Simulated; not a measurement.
Computed with DFT PBE, scalar-relativistic, plane waves, PAW. All cells share a 420 eV cutoff and Γ-centred k meshes spaced about 0.3 Å⁻¹ or finer (0.25 for metals, 2π included). No spin polarisation in the final relaxations.

Temperature and zero-point effects are left out. All come from trial cells, and lower structures may exist.

Question: These unrelaxed guesses for Be2Se are each relaxed within their symmetry. Order them by the energy at which they end, lowest first.
A.

```
Be Se
1.0
     3.60000    0.00000    0.00000
     0.00000    3.60000    0.00000
     0.00000    0.00000    6.30000
Be Se
4 2
Direct
  0.50000 0.50000 0.00000
  0.50000 0.00000 0.73000
  0.00000 0.00000 0.00000
  0.00000 0.50000 0.27000
  0.50000 0.00000 0.30000
  0.00000 0.50000 0.70000
```

B.

```
Be Se
1.0
     3.55000    0.00000    0.00000
     0.00000    3.55000    0.00000
     0.00000    0.00000    9.90000
Be Se
6 3
Direct
  0.50000 0.00000 0.61800
  0.00000 0.00000 0.50000
  0.00000 0.50000 0.38200
  0.50000 0.50000 0.50000
  0.50000 0.00000 0.12800
  0.00000 0.50000 0.87200
  0.50000 0.50000 0.74300
  0.50000 0.50000 0.25700
  0.00000 0.00000 0.00000
```

C.

```
Be Se
1.0
     6.20000    0.00000    0.00000
     0.00000    3.70000    0.00000
     0.00000    0.00000    7.10000
Be Se
8 4
Direct
  0.65000 0.25000 0.43000
  0.85000 0.75000 0.93000
  0.35000 0.75000 0.57000
  0.15000 0.25000 0.07000
  0.48000 0.75000 0.18000
  0.98000 0.75000 0.32000
  0.52000 0.25000 0.82000
  0.02000 0.25000 0.68000
  0.75000 0.75000 0.61000
  0.75000 0.25000 0.11000
  0.25000 0.25000 0.39000
  0.25000 0.75000 0.89000
```

Answer: B (ends in P-4m2, 0 meV/atom), C (ends in Pnma, 39 meV/atom), A (ends in P4/nmm, 0.32 eV/atom).

No dispersion correction is applied, so the spacing and binding between layers, chains or molecules are poorly described (P4/nmm), and this can change margins and order among such cells. The zero gap of Pnma may come from the functional, which often closes small gaps, or the cell may be a true semimetal. With atoms moved at random, Pnma came back. The P-4m2 cell has imaginary phonons, to 305i cm⁻¹ on its k mesh, which in a cell without a gap can be an artefact. Without a clear test, and held by symmetry: P4/nmm. Some candidate types were left out of the draw beforehand, so a known form may be missing.

Run times: 6 of the runs behind this (PBE cell relaxation; inputs of 6 to 12 atoms) took 25 s to 3.8 min of wall time each (median 78 s), on one thread of Arm Neoverse V2. Launch command: `dft run input.yaml --threads 1 --pin off --max-ram 2560MiB --backend cpu --events-out ev --progress --plain --runs-dir out`. The hosts were shared with other jobs. The program was a development build.
